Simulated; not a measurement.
Input

```yaml
crystal:
  lattice:
    - [0.0, 2.7289193057, 2.7289193057]
    - [2.7289193057, 0.0, 2.7289193057]
    - [2.7289193057, 2.7289193057, 0.0]
  atoms:
    - { symbol: Mn, position: [0.125, 0.125, 0.125], spin: 2.48 }
    - { symbol: Mn, position: [0.875, 0.875, 0.875], spin: -2.48 }
hamiltonian:
  xc: revpbe
  pseudopotentials:
    kind: paw
    paw:
      Mn: "pseudopotentials/Mn.paw"
basis:
  ecutwfc: 420
  fft_grid_basis: typed
kpoints:
  mp_grid: { grid: [12, 12, 12], shift: [0, 0, 0] }
magnetization:
  spin_polarized: true
scf:
  occupations: { method: fermi_dirac, width: 0.05 }
  lower_state_search: "off"
output:
  stress: true
  write_density: true
  write_potential: true
  elf: true
  volumetric_format: npy
```

and its output:

```
Engine: dft, aarch64-unknown-linux-gnu
Pseudopotentials: kind: paw
Pseudopotential: Mn, paw, valence charge 15, recommended cutoff 420 eV (normal) 
Functional definition: revPBE
  parameter kappa = 1.245
  parameter beta = 0.06672455060314922
  exchange = pbe_x(kappa = kappa, mu = beta*pi^2/3)
  correlation = pbe_c(beta = beta)
Crystal: 2 atoms, lattice volume = 40.645 Å³
Basis set: ecut = 420 eV, 821 PW (Γ)
Bands: 22, of which v1, the nominal top of the filled ones, is band 15 counted from 1 (14 counted from 0)
Symmetry: 24 space group operations
Space group: F-43m (ITA 216), of the structure as read, at distance tolerance 3.4e-5 Å
Magnetic group: BNS 227.130 (UNI 1632), of the structure as read, at distance tolerance 3.4e-5 Å
k-points: 72 of 1728 (time reversal used)
Non-local potential: Mn, projectors of the file, l = 0: 3, l = 1: 2, l = 2: 3, l = 3: 1
PAW form: soft (Blöchl's): semilocal exchange-correlation on the pseudo side does not see the compensation charge
PAW frozen core: Mn, regenerated for the run's functional, and the local potential with it (the file was generated under x = pbe(κ = 0.804, μ = 0.2195149727645171), c = pbe(β = 0.06672455060314922))
PAW one-centre angular grid: Mn, 590 points (default); XC on 64 Gauss nodes
Initial density: superposition of atomic densities (chi_scale 0.1, normalization cell)
Starting moments: Σ|m| = 4.96 μB on 2 of 2 sites
Starting magnetic order: antiferromagnet; an inversion exchanges its spin sublattices: spin-degenerate at every k-point
Initial wavefunctions: pseudopotential atomic-orbital guess
Functional: x = revpbe(κ = 1.245, μ = 0.2195149727645171), c = pbe(β = 0.06672455060314922)
iter 1 solved again at ethr=2.20e-3 eV; its pass at ethr=3.10e-3 eV (dr2=6.59e-1 eV) is discarded
SCF iter   1: F=—  HF=-7801.393569 eV  |F-HF|=—  |Δ(HF+E_count)|=         —  Δρ=2.84e-2 (↑2.84e-2 ↓2.84e-2)  dr2=6.61e-1  dr2_m=1.61e-1  M=-0.000 μB ∫|m|=5.225 μB  β_m=1.00  ethr=2.20e-3  ⟨swp⟩=1.0  Hψ=16388  notcnv=0
spin=Collinear: Kerker preconditioning applied to the charge; magnetization (m = ρ↑ − ρ↓) channel mixes plain (no charge-response kernel on spin).
SCF iter   2: F=—  HF=-7801.538732 eV  |F-HF|=—  |Δ(HF+E_count)|=   1.45e-1  Δρ=1.90e-2 (↑1.90e-2 ↓1.90e-2)  dr2=3.05e-1  dr2_m=6.74e-2  M=0.000 μB ∫|m|=5.629 μB  β_m=1.00  ethr=2.20e-3  ⟨swp⟩=2.5  Hψ=5074  notcnv=0
SCF iter   3: F=—  HF=-7801.552229 eV  |F-HF|=—  |Δ(HF+E_count)|=   1.35e-2  Δρ=9.64e-3 (↑9.63e-3 ↓9.64e-3)  dr2=6.75e-2  dr2_m=1.91e-2  M=0.000 μB ∫|m|=5.838 μB  β_m=1.00  ethr=1.02e-3  ⟨swp⟩=2.0  Hψ=4646  notcnv=0  defer=2
SCF iter   4: F=—  HF=-7801.597081 eV  |F-HF|=—  |Δ(HF+E_count)|=   4.49e-2  Δρ=6.17e-3 (↑6.17e-3 ↓6.15e-3)  dr2=4.21e-3  dr2_m=1.20e-2  M=-0.000 μB ∫|m|=5.991 μB  β_m=1.00  ethr=2.25e-4  ⟨swp⟩=2.2  Hψ=5581  notcnv=0  defer=2
SCF iter   5: F=—  HF=-7801.644653 eV  |F-HF|=—  |Δ(HF+E_count)|=   4.76e-2  Δρ=4.13e-3 (↑4.10e-3 ↓4.13e-3)  dr2=2.05e-3  dr2_m=5.32e-3  M=0.000 μB ∫|m|=6.088 μB  β_m=1.00  ethr=1.40e-5  ⟨swp⟩=2.3  Hψ=5217  notcnv=0  defer=4
SCF iter   6: F=—  HF=-7801.681976 eV  |F-HF|=—  |Δ(HF+E_count)|=   3.73e-2  Δρ=2.89e-3 (↑2.89e-3 ↓2.68e-3)  dr2=3.98e-4  dr2_m=2.74e-3  M=-0.000 μB ∫|m|=6.158 μB  β_m=1.00  ethr=6.82e-6  ⟨swp⟩=2.0  Hψ=6472  notcnv=0  defer=4
SCF iter   7: F=—  HF=-7801.705675 eV  |F-HF|=—  |Δ(HF+E_count)|=   2.37e-2  Δρ=2.52e-3 (↑2.26e-3 ↓2.52e-3)  dr2=8.85e-5  dr2_m=2.07e-3  M=0.000 μB ∫|m|=6.215 μB  β_m=0.30  ethr=1.33e-6  ⟨swp⟩=2.0  Hψ=5378  notcnv=0  defer=4
Mixer restart at iter 7: flushing history
spin-set hold released at iteration 7 (site moments contracting): the magnetisation degrees of freedom join the quasi-Newton model from the next iteration; the mixer history was flushed
SCF iter   8: F=—  HF=-7801.725061 eV  |F-HF|=—  |Δ(HF+E_count)|=   1.94e-2  Δρ=3.40e-3 (↑3.40e-3 ↓3.09e-3)  dr2=1.25e-4  dr2_m=3.87e-3  M=-0.000 μB ∫|m|=6.252 μB  β_m=0.50  ethr=2.95e-7  ⟨swp⟩=2.0  Hψ=6085  notcnv=0  defer=4
SCF iter   9: F=—  HF=-7801.749988 eV  |F-HF|=—  |Δ(HF+E_count)|=   2.49e-2  Δρ=6.36e-3 (↑5.30e-4 ↓6.36e-3)  dr2=1.95e-2  dr2_m=3.33e-3  M=0.011 μB ∫|m|=6.373 μB  β_m=0.65  ethr=2.95e-7  ⟨swp⟩=2.8  Hψ=6849  notcnv=0  defer=4
SCF iter  10: F=—  HF=-7801.752788 eV  |F-HF|=—  |Δ(HF+E_count)|=   2.80e-3  Δρ=7.48e-3 (↑7.48e-3 ↓3.25e-3)  dr2=4.86e-2  dr2_m=1.74e-3  M=-0.017 μB ∫|m|=6.426 μB  β_m=0.56  ethr=2.95e-7  ⟨swp⟩=3.0  Hψ=7514  notcnv=0  defer=4
SCF iter  11: F=—  HF=-7801.750453 eV  |F-HF|=—  |Δ(HF+E_count)|=   2.34e-3  Δρ=1.41e-3 (↑1.41e-3 ↓3.70e-4)  dr2=6.95e-4  dr2_m=2.24e-4  M=-0.002 μB ∫|m|=6.446 μB  β_m=0.53  ethr=2.95e-7  ⟨swp⟩=2.5  Hψ=7174  notcnv=0  defer=7
SCF iter  12: F=—  HF=-7801.750449 eV  |F-HF|=—  |Δ(HF+E_count)|=   3.16e-6  Δρ=1.65e-4 (↑1.65e-4 ↓1.20e-4)  dr2=3.80e-5  dr2_m=2.12e-6  M=-0.000 μB ∫|m|=6.457 μB  β_m=0.61  ethr=2.95e-7  ⟨swp⟩=2.0  Hψ=5320  notcnv=0  defer=7
SCF iter  13: F=—  HF=-7801.750448 eV  |F-HF|=—  |Δ(HF+E_count)|=   1.26e-6  Δρ=6.51e-5 (↑6.37e-5 ↓6.51e-5)  dr2=1.04e-5  dr2_m=3.59e-7  M=-0.000 μB ∫|m|=6.458 μB  β_m=0.80  ethr=1.27e-7  ⟨swp⟩=1.0  Hψ=3160  notcnv=0  defer=7
SCF iter  14: F=—  HF=-7801.750448 eV  |F-HF|=—  |Δ(HF+E_count)|=   5.66e-7  Δρ=3.56e-5 (↑3.20e-5 ↓3.56e-5)  dr2=1.17e-6  dr2_m=2.60e-8  M=0.000 μB ∫|m|=6.459 μB  β_m=0.90  ethr=3.48e-8  ⟨swp⟩=2.0  Hψ=4160  notcnv=0  defer=7
SCF iter  15: F=—  HF=-7801.750448 eV  |F-HF|=—  |Δ(HF+E_count)|=   6.80e-8  Δρ=1.04e-5 (↑8.03e-6 ↓1.04e-5)  dr2=1.16e-7  dr2_m=3.98e-9  M=-0.000 μB ∫|m|=6.459 μB  β_m=0.95  ethr=3.89e-9  ⟨swp⟩=2.1  Hψ=4256  notcnv=0  defer=7
SCF iter  16: F=-7801.750448 eV  HF=-7801.750448 eV  |F-HF|=2.00e-9  |Δ(HF+E_count)|=   8.28e-9  Δρ=2.18e-6 (↑2.13e-6 ↓2.18e-6)  dr2=4.67e-9  dr2_m=6.75e-10  M=-0.000 μB ∫|m|=6.459 μB  ethr=3.33e-10  ⟨swp⟩=6.6  Hψ=15730  notcnv=0
SCF 1 converged in 16 iterations: F = -7801.750448 eV  dr2 = 4.67e-9
SCF converged after 16 iterations
Magnetization: -0.0000 μB (15.0000 up, 15.0000 down)
Absolute magnetization: 6.4593 μB (∫|ρ↑−ρ↓|, with the PAW one-centre terms)
Spin contamination: 2.6142 ħ² per cell (⟨S²⟩ above its minimum at these occupations)
Per-site moments (μB) at R_I (Å): [(2.9236353033353235, 0.9748667954907719), (-2.923635310911406, 0.9748667954907719)]
Free energy (F): -7801.750448 eV
Harris-Foulkes:  -7801.750448 eV  (|F-HF|=2.00e-9)
Internal energy: -7801.743435 eV  (E = F + TS)
E sigma→0 (E₀):  -7801.746941 eV
Entropy (-TS):   -0.007013 eV (-3.506 meV/atom)
Fermi energy:    9.672591 eV
--- Per-component energies (eV) ---
  E_band       = -643.869577
  E_kinetic    = 603.141265
  E_local      = -4876.766853  (includes V_loc(G=0)·N_el)
  E_nonlocal   = 489.904027
  E_hartree    = 2014.510692
  E_xc         = -223.642448
  E_vxc        = -285.454581  (∫ρ·V_xc dr)
  E_paw        = -2611.070399  (= ΣΔE_a)
  E_vpaw       = -603.718989  (= ΣTr[D̂ρ^β])
  E_aug_tail   = -0.000020  (compensation charges beyond the density's cutoff)
  E_ewald      = -3197.748636
  E_core_change = -0.071063  (= ΣΔE_core)
  E_smearing   = -0.007013  (= −TS)
  E_closure    = -0.000000  (closes the sum)
  Σ components = -7801.750448   (vs F -7801.750448, Δ=0.00e0)
--- Stress (GPa, compression-positive) ---
       -3.312020       0.000000       0.000000
        0.000000      -3.312020      -0.000000
        0.000000      -0.000000      -3.312020
  P = ⅓ Tr σ = -3.3120 GPa (-33.120 kbar)
--- Band table (eV; the first three rows and the last of 144) ---
  k-point 0 ↑: bands = ["-71.5518", "-68.2800", "-40.2601", "-40.2601", "-40.2601", "-37.0199", "-37.0199", "-37.0199", "3.6457", "6.8283", "6.8283", "6.8606", "6.8606", "6.8606", "9.7918", "9.7918", "9.7918", "11.0743", "11.0743", "20.3459", "20.3459", "20.3459"]
  k-point 1 ↑: bands = ["-71.5517", "-68.2801", "-40.2603", "-40.2603", "-40.2602", "-37.0202", "-37.0196", "-37.0196", "3.7575", "6.7700", "6.7700", "6.8577", "6.9319", "6.9319", "9.7312", "9.8078", "9.8078", "11.0654", "11.0654", "18.4730", "19.6498", "19.6498"]
  k-point 2 ↑: bands = ["-71.5514", "-68.2805", "-40.2610", "-40.2610", "-40.2604", "-37.0210", "-37.0190", "-37.0190", "4.0858", "6.7260", "6.7260", "6.8545", "7.0091", "7.0091", "9.5573", "9.8558", "9.8558", "11.0412", "11.0412", "16.4400", "18.9134", "18.9134"]
  k-point 71 ↓: bands = ["-71.5495", "-68.2825", "-40.2695", "-40.2684", "-40.2537", "-37.0301", "-37.0138", "-37.0125", "6.3704", "6.4313", "6.7991", "7.1922", "7.2030", "8.2214", "9.0762", "9.7650", "10.7940", "11.1539", "11.7512", "11.9284", "12.0255", "12.7448"]
```

Time and hardware: the revPBE equation of state behind this (2 atoms in its input) needed 12 s of wall time on 2 threads of Arm Neoverse V1. The host was shared, so the time is rough. The program was a development build.
